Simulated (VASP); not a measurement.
# CaS in VASP: one cell, several levels of theory, part 2 of 2

The system is CaS, a lower-symmetry cell derived from the CsCl type prototype, a generated structure that needn't be the ground state.

VASP 6.6.1, plane waves, PAW.

### 3 r2SCAN at this geometry

INCAR reads:

```
ENCUT = 520.000000
SIGMA = 0.010000
EDIFF = 1.00e-07
ALGO = Normal
METAGGA = R2SCAN
PREC = Accurate
IBRION = -1
ISIF = 2
ISMEAR = 0
NBANDS = 15
NELM = 120
NSW = 0
LASPH = .TRUE.
LCHARG = .FALSE.
LWAVE = .FALSE.
LREAL = .FALSE.
```

KPOINTS reads:

```
KPOINTS created by Atomic Simulation Environment
0
Gamma
8 8 8
0 0 0
```

KPOINTS_OPT reads:

```
special points
5
Reciprocal
0.0000000000 0.0000000000 0.0000000000 1
0.0000000000 0.5000000000 0.0000000000 1
0.5000000000 0.5000000000 0.0000000000 1
0.5000000000 0.5000000000 0.5000000000 1
0.5000000000 0.0000000000 0.5000000000 1
```

POSCAR reads:

```
Ca S
 1.0000000000000000
     3.6778282359999999    0.0000000000000000    0.0000000000000000
     0.0000000000000000    3.4768654150999998    0.0000000000000000
     0.0000000000000000    0.0000000000000000    3.4768654150999998
 Ca  S
   1   1
Cartesian
  0.0000000000000000  0.0000000000000000  0.0000000000000000
  1.8389141179999999  1.7384327075499999  1.7384327075499999
```

On the command line:

```bash
$ mpirun -np 1 vasp_std
```

Printed to the terminal (iteration lines stand in OSZICAR):

```text
POSCAR found type information on POSCAR CaS
 POSCAR found :  2 types and       2 ions
 -----------------------------------------------------------------------------
|                                                                             |
|                                                                             |
|     You enforced a specific xc type in the INCAR file but a different       |
|     I HOPE YOU KNOW WHAT YOU ARE DOING!                                     |
|                                                                             |
 -----------------------------------------------------------------------------

 LDA part: xc-table for (None), standard interpolation
 POSCAR, INCAR and KPOINTS ok, starting setup
 FFT: planning ... GRIDC
 FFT: planning ... GRID_SOFT
 FFT: planning ... GRID
 WAVECAR not read
 entering main loop
 Start KPOINTS_OPT (optional k-point list driver)
k-point batch [1-5\5]
```

OSZICAR:

```text
N       E                     dE             d eps       ncg     rms          rms(c)
DAV:   1     0.101470259683E+03    0.10147E+03   -0.78311E+03  2250   0.104E+03
DAV:   2    -0.172999501132E+02   -0.11877E+03   -0.11214E+03  2817   0.259E+02
DAV:   3    -0.221237858280E+02   -0.48238E+01   -0.47604E+01  3107   0.504E+01
DAV:   4    -0.223252316184E+02   -0.20145E+00   -0.20135E+00  3167   0.935E+00
DAV:   5    -0.223264735219E+02   -0.12419E-02   -0.12418E-02  3183   0.775E-01    0.524E+00
DAV:   6    -0.190778732752E+02    0.32486E+01   -0.14716E+00  3264   0.109E+01    0.454E+00
DAV:   7    -0.190852714457E+02   -0.73982E-02   -0.31392E-01  2859   0.361E+00    0.149E+00
DAV:   8    -0.190784693173E+02    0.68021E-02   -0.46140E-02  2691   0.151E+00    0.981E-01
DAV:   9    -0.190770393538E+02    0.14300E-02   -0.76154E-03  2733   0.901E-01    0.277E-01
DAV:  10    -0.190771441185E+02   -0.10476E-03   -0.36728E-04  2793   0.166E-01    0.515E-02
DAV:  11    -0.190771605027E+02   -0.16384E-04   -0.20411E-04  2635   0.851E-02    0.197E-02
DAV:  12    -0.190771527960E+02    0.77067E-05   -0.26836E-05  2978   0.368E-02    0.483E-03
DAV:  13    -0.190771529693E+02   -0.17323E-06   -0.19022E-06  2667   0.110E-02    0.242E-03
DAV:  14    -0.190771528564E+02    0.11284E-06   -0.79924E-08  2489   0.180E-03    0.114E-03
DAV:  15    -0.190771525391E+02    0.31731E-06   -0.83668E-08  1539   0.192E-03    0.696E-04
DAV:  16    -0.190771525756E+02   -0.36533E-07   -0.70498E-09  1440   0.608E-04
   1 F= -.19077153E+02 E0= -.19077153E+02  d E =-.215561E-27
       N       E                     dE             ncg
DAV:   1     0.141719195456E+04   -0.27546E+04      150
DAV:   2     0.843306054595E+03   -0.57389E+03      192
DAV:   3     0.821155453236E+03   -0.22151E+02      178
DAV:   4     0.819942121393E+03   -0.12133E+01      262
DAV:   5     0.819938383417E+03   -0.37380E-02      164
DAV:   6     0.819938308144E+03   -0.75273E-04      260
DAV:   7     0.819938307633E+03   -0.51087E-06      180
DAV:   8     0.819938307624E+03   -0.88805E-08      180
```

OUTCAR, selected sections:

```text
k-points           NKPTS =     75   k-points in BZ     NKDIM =     75   number of bands    NBANDS=     15

   NELECT =      16.0000    total number of electrons

   dimension x,y,z NGX =    28 NGY =   28 NGZ =   28
   dimension x,y,z NGXF=    56 NGYF=   56 NGZF=   56

  energy-cutoff  :      520.00
  volume of cell :       44.46
      direct lattice vectors                 reciprocal lattice vectors
     3.677828236  0.000000000  0.000000000     0.271899593  0.000000000  0.000000000
     0.000000000  3.476865415  0.000000000     0.000000000  0.287615389  0.000000000
     0.000000000  0.000000000  3.476865415     0.000000000  0.000000000  0.287615389

 k-points in reciprocal lattice and weights: KPOINTS created by Atomic Simulation Env
   0.00000000  0.00000000  0.00000000       0.002
   0.12500000  0.00000000  0.00000000       0.004
   0.25000000  0.00000000  0.00000000       0.004
   0.37500000  0.00000000  0.00000000       0.004
   0.50000000  0.00000000  0.00000000       0.002
   0.00000000  0.12500000  0.00000000       0.008
   0.12500000  0.12500000  0.00000000       0.016
   0.25000000  0.12500000  0.00000000       0.016
[... 67 more k-points ...]

 E-fermi :   4.2980

 k-point     1 :       0.0000    0.0000    0.0000
  band No.  band energies     occupation
      1     -38.5237      2.00000
      2     -18.5542      2.00000
      3     -18.5542      2.00000
      4     -18.5440      2.00000
      5      -8.7940      2.00000
      6       2.8870      2.00000
      7       3.5500      2.00000
      8       3.5500      2.00000
      9       5.8799      0.00000
     10       6.0599      0.00000
     11       7.7377      0.00000
     12       9.4426      0.00000
     13       9.4426      0.00000
     14       9.6699      0.00000
     15      14.2518      0.00000

 k-point     2 :       0.1250    0.0000    0.0000
  band No.  band energies     occupation
      1     -38.5222      2.00000
      2     -18.5688      2.00000
      3     -18.5522      2.00000
      4     -18.5522      2.00000
      5      -8.7040      2.00000
      6       2.0958      2.00000
      7       3.5167      2.00000
      8       3.5167      2.00000
      9       6.1586      0.00000
     10       6.5270      0.00000
     11       8.2456      0.00000
     12       9.5412      0.00000
     13       9.5412      0.00000
     14       9.7040      0.00000
     15      13.8462      0.00000

 k-point     3 :       0.2500    0.0000    0.0000
  band No.  band energies     occupation
      1     -38.5185      2.00000
      2     -18.6278      2.00000
      3     -18.5472      2.00000
      4     -18.5472      2.00000
      5      -8.4737      2.00000
      6       0.8199      2.00000
      7       3.4367      2.00000
      8       3.4367      2.00000
      9       6.4233      0.00000
     10       7.5766      0.00000
     11       9.4017      0.00000
     12       9.7888      0.00000
     13       9.8229      0.00000
     14       9.8229      0.00000
     15      12.9449      0.00000

 k-point     4 :       0.3750    0.0000    0.0000
  band No.  band energies     occupation
      1     -38.5148      2.00000
      2     -18.6858      2.00000
      3     -18.5422      2.00000
      4     -18.5422      2.00000
      5      -8.2205      2.00000
      6      -0.1498      2.00000
      7       3.3569      2.00000
      8       3.3569      2.00000
      9       6.7403      0.00000
     10       8.7178      0.00000
     11       9.8773      0.00000
     12      10.2022      0.00000
     13      10.2022      0.00000
     14      10.2737      0.00000
     15      12.0926      0.00000

 k-point     5 :       0.5000    0.0000    0.0000
  band No.  band energies     occupation
      1     -38.5133      2.00000
      2     -18.7096      2.00000
      3     -18.5401      2.00000
      4     -18.5401      2.00000
      5      -8.1072      2.00000
      6      -0.5108      2.00000
      7       3.3240      2.00000
      8       3.3240      2.00000
      9       6.8944      0.00000
     10       9.4477      0.00000
     11       9.9152      0.00000
     12      10.4002      0.00000
     13      10.4103      0.00000
     14      10.4103      0.00000
     15      11.7385      0.00000

 k-point     6 :       0.0000    0.1250    0.0000
  band No.  band energies     occupation
      1     -38.5207      2.00000
      2     -18.5926      2.00000
      3     -18.5508      2.00000
      4     -18.5402      2.00000
      5      -8.6847      2.00000
      6       2.6203      2.00000
      7       2.8675      2.00000
      8       3.5386      2.00000
      9       6.0432      0.00000
     10       6.5511      0.00000
     11       8.4227      0.00000
     12       9.4948      0.00000
     13       9.4949      0.00000
     14       9.6908      0.00000
     15      13.9811      0.00000

 k-point     7 :       0.1250    0.1250    0.0000
  band No.  band energies     occupation
      1     -38.5192      2.00000
      2     -18.5906      2.00000
      3     -18.5637      2.00000
      4     -18.5488      2.00000
      5      -8.6021      2.00000
      6       2.1029      2.00000
      7       2.6999      2.00000
      8       3.5244      2.00000
      9       6.4356      0.00000
     10       6.8742      0.00000
     11       8.5493      0.00000
     12       9.3538      0.00000
     13       9.8271      0.00000
     14       9.9040      0.00000
     15      13.9386      0.00000

 k-point     8 :       0.2500    0.1250    0.0000
  band No.  band energies     occupation
      1     -38.5156      2.00000
      2     -18.6224      2.00000
      3     -18.5828      2.00000
      4     -18.5439      2.00000
      5      -8.3915      2.00000
      6       0.9148      2.00000
      7       2.7548      2.00000
      8       3.4875      2.00000
      9       6.6903      0.00000
     10       7.8415      0.00000
     11       8.8899      0.00000
     12       9.3097      0.00000
     13      10.1297      0.00000
     14      10.6572      0.00000
     15      13.3605      0.00000

[... the tables of k-points 9 to 75 left out ...]

  Total       -2.7492689      0.1181411      0.1181411      0.0000000      0.0000000      0.0000000
  in kB      -99.0742070      4.2573981      4.2573981      0.0000000      0.0000000      0.0000000
  external PRESSURE =     -30.1864703 kB  Pullay stress =       0.0000000 kB

 POSITION                                       TOTAL-FORCE (eV/Angst)
 -----------------------------------------------------------------------------------
      0.00000      0.00000      0.00000         0.000000      0.000000      0.000000
      1.83891      1.73843      1.73843         0.000000      0.000000      0.000000
 -----------------------------------------------------------------------------------
    total drift:                               -0.000000      0.000000      0.000000

  FREE ENERGIE OF THE ION-ELECTRON SYSTEM (eV)
  ---------------------------------------------------
  free  energy   TOTEN  =       -19.0771525756 eV

  energy  without entropy=      -19.0771525756  energy(sigma->0) =      -19.07715258
```

Hardware: 1 MPI rank of Intel Xeon Platinum 8488C, shared host.

The levels at the points of KPOINTS_OPT are read from vasprun.xml.

Near the gap, in eV above the top of the last filled band v; c is the band after it:

| point | v−1 | v | c | c+1 |
| --- | --- | --- | --- | --- |
| Γ | -0.68 | -0.68 | 1.65 | 1.83 |
| X | -1.49 | -0.77 | 2.86 | 5.60 |
| M | -3.35 | 0.00 | 1.55 | 3.98 |
| R | -3.61 | -3.57 | 5.05 | 5.08 |

r2SCAN gives a direct gap of 1.55 eV at M. Pressure: -3.02 GPa; the forces vanish within 0.01 eV/Å.

### 4 Summary

The summary covers parts 1 to 2.

| level | gap (eV) | pressure (GPa) | unnamed code: gap (eV) | unnamed code: pressure (GPa) |
| --- | --- | --- | --- | --- |
| PBE | 1.10 | -2.35 | 1.10 | -2.46 |
| r2SCAN | 1.55 | -3.02 | 1.54 | -3.20 |

In words: The gap spans 1.10 eV (PBE) to 1.55 eV (r2SCAN). The pressure is highest with PBE (-2.4 GPa) and lowest with r2SCAN (-3.0 GPa), which orders the cells that they would relax to. The two programs agree on the gap within 0.02 eV, far less than the spread between functionals. The two codes have different PAW datasets and cutoffs.

Wall-clock times with 2 atoms in the input: PBE single point, 40 s; r2SCAN single point, 2.9 min. They ran on one MPI rank of Intel Xeon Platinum 8488C. Each time covers all that its run computed. The machines were shared with other jobs, which can slow a run.
